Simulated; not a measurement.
## Calculated with an electronic-structure code: K$_{2}$SeCl$_{6}$, settings compared

input.yaml:

```yaml
crystal:
  lattice:
    - [-0.230469, 4.965557, 4.918032]
    - [4.834693, 0.057598, 4.629965]
    - [5.037624, 4.880421, -0.145333]
  atoms:
    - { symbol: Se, position: [0.974873, 0.991933, 0.008503] }
    - { symbol: K, position: [0.267708, 0.233852, 0.226493] }
    - { symbol: K, position: [0.735353, 0.761145, 0.756916] }
    - { symbol: Cl, position: [0.73394, 0.234002, 0.228403] }
    - { symbol: Cl, position: [0.257792, 0.793115, 0.187111] }
    - { symbol: Cl, position: [0.240952, 0.788769, 0.774157] }
    - { symbol: Cl, position: [0.755821, 0.247955, 0.789328] }
    - { symbol: Cl, position: [0.199403, 0.261301, 0.755193] }
    - { symbol: Cl, position: [0.76626, 0.75608, 0.226923] }
kpoints:
  mp_grid: { grid: [3, 4, 3], shift: [0.0, 0.5, 0.0] }
magnetization:
  spin_polarized: false
scf:
  occupations: { method: fermi_dirac }
hamiltonian:
  pseudopotentials: { kind: paw }
  xc: r2scan
basis:
  ecutwfc: 500
output:
  forces: true
  stress: true
  eigenvalues: true
  write_density: true
  write_potential: true
  elf: true
  volumetric_format: npy
```

The command:

```bash
dft run input.yaml --threads 1 --pin off --max-ram 2560MiB --backend cpu --events-out ev --progress --plain --runs-dir out
```

Origin of the cell: a cell with some sites substituted, so it need not be a known compound.

The smearing width isn't typed, so it takes its default of 0.1 eV.

Output of this run (shortened):

```
Pseudopotentials: kind: paw
Pseudopotential: Se, paw, valence charge 16, recommended cutoff 500 eV (meta_gga), Se.paw
Pseudopotential: K, paw, valence charge 9, recommended cutoff 500 eV (meta_gga), K.paw
Pseudopotential: Cl, paw, valence charge 7, recommended cutoff 500 eV (meta_gga), Cl.paw
Functional definition: r2SCAN
  exchange = r2scan_x(k0 = k0, k1 = k1, a1 = a1)
  correlation = r2scan_c
Crystal: 9 atoms, lattice volume = 239.131 Å³
Basis set: ecut = 500 eV, 6081 PW (Γ), exchange–correlation on 216×200×216 points (64 copies of the dense FFT grid, shifted against one another)
Bands: 47, of which v1, the nominal top of the filled ones, is band 38 counted from 1 (37 counted from 0)
Symmetry: 1 space group operations
[… 11 lines left out …]
Initial density: superposition of atomic densities (neutral atoms: chi_scale 0, normalization atom), corrected by the library's trained network
Functional: x = r2scan, c = r2scan; τ floored in thin density (d = 2e-4 eV/Å³)
SCF iter   1: F=—  HF=-15074.029063 eV  Δρ=4.59e-3  dr2=3.63e-2  dr2_τ=6.24e-2  defer=19
SCF iter   2: F=—  HF=-15074.105213 eV  Δρ=2.32e-3  dr2=6.64e-3  dr2_τ=2.95e-4  defer=37
SCF iter   3: F=—  HF=-15074.104169 eV  Δρ=4.94e-4  dr2=4.04e-4  dr2_τ=3.68e-5  defer=37
SCF iter   4: F=—  HF=-15074.104237 eV  Δρ=1.04e-4  dr2=3.04e-5  dr2_τ=4.12e-6  defer=37
SCF iter   5: F=—  HF=-15074.104133 eV  Δρ=2.86e-5  dr2=2.98e-6  dr2_τ=2.56e-7  defer=37
SCF iter   6: F=—  HF=-15074.104134 eV  Δρ=1.06e-5  dr2=4.31e-7  dr2_τ=2.79e-8  defer=37
SCF iter   7: F=-15074.104134 eV  HF=-15074.104134 eV  Δρ=3.67e-6  dr2=4.53e-8  dr2_τ=2.60e-9
SCF 1 converged in 7 iterations: F = -15074.104134 eV  dr2 = 4.53e-8
SCF converged after 7 iterations
Free energy (F): -15074.104134 eV
Harris-Foulkes:  -15074.104134 eV  (|F-HF|=1.46e-8)
Internal energy: -15074.104133 eV  (E = F + TS)
E sigma→0 (E₀):  -15074.104133 eV
Entropy (-TS):   -0.000001 eV (-0.000 meV/atom)
Fermi energy:    4.411639 eV
--- Per-component energies (eV) ---
  E_band       = -868.419345
  E_kinetic    = 1598.992438
  E_local      = -6553.044746  (includes V_loc(G=0)·N_el)
  E_nonlocal   = -391.500303
  E_hartree    = 2760.297094
  E_xc         = -993.820176
  E_vxc        = -1292.415952  (∫ρ·V_xc dr)
  E_paw        = -7503.476467  (= ΣΔE_a)
  E_vpaw       = 177.819300  (= ΣTr[D̂ρ^β])
  E_aug_tail   = 0.000007  (compensation charges beyond the density's cutoff)
  E_vtau       = 71.125256  (kinetic-family band-sum trace: ∫τ·v_τ [+ j·A + Jᵃ·Aᵃ] dr)
  E_ewald      = -3988.576398
  E_core_change = -2.975581  (= ΣΔE_core)
  E_smearing   = -0.000001  (= −TS)
  Σ components = -15074.104134   (vs F -15074.104134, Δ=0.00e0)
--- Forces (eV/Å), atoms counted from 1 ---
  atom   1  Se     0.646797     1.304307     2.925651
[… 3 lines left out …]
  atom   5  Cl     0.460725     2.430097    -0.416662
  atom   6  Cl    -2.459308    -0.604776    -0.633927
  atom   7  Cl    -0.543091    -3.756637    -0.356576
  atom   8  Cl     0.618176    -0.176339     1.582163
  atom   9  Cl    -0.472226     0.249288    -3.245263
  max |Σ_I F_I| component: 2.71e-5 eV/Å
--- Stress (GPa, compression-positive) ---
        5.603717       0.975952       1.474820
        0.975952       8.465740      -0.352568
        1.474820      -0.352569       6.820999
  P = ⅓ Tr σ = 6.9635 GPa (69.635 kbar)
```

The same input was run again with these changes:

1. `hamiltonian.dispersion` default → d3bj; `scf.convergence.dr2_threshold` default → 1.0e-09; `scf.algorithm` default → direct_min
2. `accuracy` default → low
3. `scf.convergence.dr2_threshold` default → 1.0e-09
4. `basis.ecutrho_ratio` default → 4

| run | end | SCF iterations | P (GPa) | max force component (eV/Å) | moment (μB) | ΔE(σ→0) (meV/atom) |
| --- | --- | --- | --- | --- | --- | --- |
| base | converged | 7 | 6.96 | 3.757 | – | 0 |
| 1 | cut by time | 8 | – | – | – | – |
| 2 | converged | 7 | 6.96 | 3.757 | – | 0.00 |
| 3 | converged | 9 | 6.96 | 3.757 | – | 0.00 |
| 4 | converged | 7 | 6.96 | 3.757 | – | 0.00 |

Energies are compared only where functional, datasets, charge and starting cell are the same.

The base run took 130 s of wall time on 1 CPU thread(s) of a shared host, from the program's own first density.
